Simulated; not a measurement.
A trial structure of ReP₄Au₃ was built thus: species swapped into a database cell of Mn4Sb3As (P-6m2, No. 187), with P on the Mn sites, Au on the Sb sites and Re on the As sites. Lengths were set from tabulated atomic sizes, so they are only a guess.

```xyz
8
Lattice="3.9781 0.0000 0.0000 -1.9891 3.4451 0.0000 0.0000 0.0000 11.5097" Properties=species:S:1:pos:R:3 pbc="T T T"
Re    0.0000    0.0000    0.0000
P     0.0000    2.2968    1.3450
P     0.0000    2.2968    7.2279
P     0.0000    2.2968    4.2818
P     0.0000    2.2968   10.1647
Au    0.0000    0.0000    5.7548
Au    1.9891    1.1484    2.8372
Au    1.9891    1.1484    8.6725
```

These are results of DFT PBE, scalar-relativistic, plane waves, PAW, not measurements. Cutoff 420 eV, Gaussian smearing, Γ-centred meshes. Cell and atoms relax first on a coarse mesh, the cell is then made exact in the group found at 0.06 to 0.08 Å, and last on a converged mesh; the steps can't lower the symmetry of their start. No spin polarisation.

A guess keeps its type if space group and coordination stay and the shape of the cell changes little (axis ratios within about 15 %, angles within 6°); the volume may change.

**Question.** Does this structure survive the relaxation?

**Answer.** It doesn't keep its type. The symmetry stays P-6m2 (No. 187). The volume per atom shrinks by 14.1 %, from 19.7 to 16.9 Å³. The shortest distance goes from 2.66 Å (Re–P) to 2.43 Å (Re–P). The ratio c/a of the conventional cell changes by a factor of 1.64. Counting neighbours within 15 % of an atom's shortest distance, the start has Au 6, P 8, Re 6 and the end Au 3/6, P 3/6, Re 6. In detail, at the end Re is surrounded by 6 P at 2.43 Å; P on its first site has 3 Re at 2.43 Å and 3 Au at 2.98 Å; Au on a site of symmetry -6m2 is surrounded by 6 P at 2.66 Å and 6 Au at 3.21 Å; 2 more sites not described.

```
Re P Au
1.0
     3.20834    0.00000    0.00000
    -1.60417    2.77850    0.00000
     0.00000    0.00000   15.19425
Re P Au
1 4 3
Direct
  0.00000 0.00000 0.00000
  0.33333 0.66667 0.10326
  0.33333 0.66667 0.62541
  0.33333 0.66667 0.37459
  0.33333 0.66667 0.89674
  0.00000 0.00000 0.50000
  0.66667 0.33333 0.25723
  0.66667 0.33333 0.74277
```

Energies over the elements count from the elements' standard structures at the same level, with no fitted energy shifts. The references include black phosphorus.

**Question.** At what energy does it end?

**Answer.** +0.17 eV/atom. The separate elements lie lower, so it is unstable against them.

The last run used a 12×12×2 mesh (in the run's order of axes) for its 8-atom cell and Gaussian smearing of 0.10 eV. These runs have no spin–orbit coupling, which can matter for Au and Re. The reference form of P is held partly by dispersion forces, which this level lacks. A structure relaxed within its symmetry needn't be a true minimum. Another cell of the same search, in P-43m, lies 118 meV/atom lower, so this cell isn't the stable form at this level.

In counts of neighbours, a slash parts the counts of unlike sites.

Wall time of the runs with 8 atoms in the input, where recorded: PBE single point, 5.1 s; PBE cell relaxation (3 runs), 23 to 41 s each. They ran on one thread of AMD EPYC 9R45 (Zen 5). Launch command: `dft run input.yaml --threads 1 --pin off --max-ram 2560MiB --backend cpu --events-out ev --progress --plain --runs-dir out`. This isn't a like-for-like benchmark. The hosts were shared, so the times are rough. The program was a development build.
